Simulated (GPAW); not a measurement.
Crystal: AlCl.

```
Al Cl
1.0
     0.00000    2.84863    2.84863
     2.84863    0.00000    2.84863
     2.84863    2.84863    0.00000
Al Cl
1 1
Direct
  0.50000 0.50000 0.50000
  0.00000 0.00000 0.00000
```

The cell was built by a generator and needn't be a form met in nature.

Base run:

* Program: GPAW 26.7.0
* Functional: RPBE
* Potentials or basis: the program's PAW data sets (release 1.2.1) made for this functional
* Cutoff: 600 eV
* Basis: pw
* k mesh: 8 × 8 × 8
* Occupations: fermi-dirac, width 0.05 eV
* Spin: no spin polarisation

Its results: band gap on the k mesh 0.49 eV, direct; pressure 7.2 GPa.

After a change of settings the same cell gave: band gap on the k mesh 0.62 eV, direct; pressure 2.2 GPa. Which change was it?
A. functional from RPBE to PBEsol; potentials or basis from the program's PAW data sets (release 1.2.1) made for this functional to PAW data sets generated in the run's folder for this functional
B. functional from RPBE to SCAN; potentials or basis from the program's PAW data sets (release 1.2.1) made for this functional to GPAW PAW data sets (gpaw-data 1.2.1)
C. functional from RPBE to BLYP; potentials or basis from the program's PAW data sets (release 1.2.1) made for this functional to PAW data sets generated in the run's folder for this functional
D. functional from RPBE to LDA

D.

LDA binds more tightly than RPBE, so the same cell stands under less pressure.

Runs at the PBE level aren't shown here.

Time and hardware: 8 timed runs behind this (inputs of 2 atoms) took 13 to 60 s of wall time each (median 15 s), on one thread of Intel Xeon Platinum 8375C (Ice Lake). For example: RPBE single point, 15 s; BLYP single point, 15 s; LDA single point, 15 s; PBEsol single point, 20 s; SCAN single point, 60 s. This isn't a like-for-like benchmark. The hosts were shared with other jobs, which can slow a run.
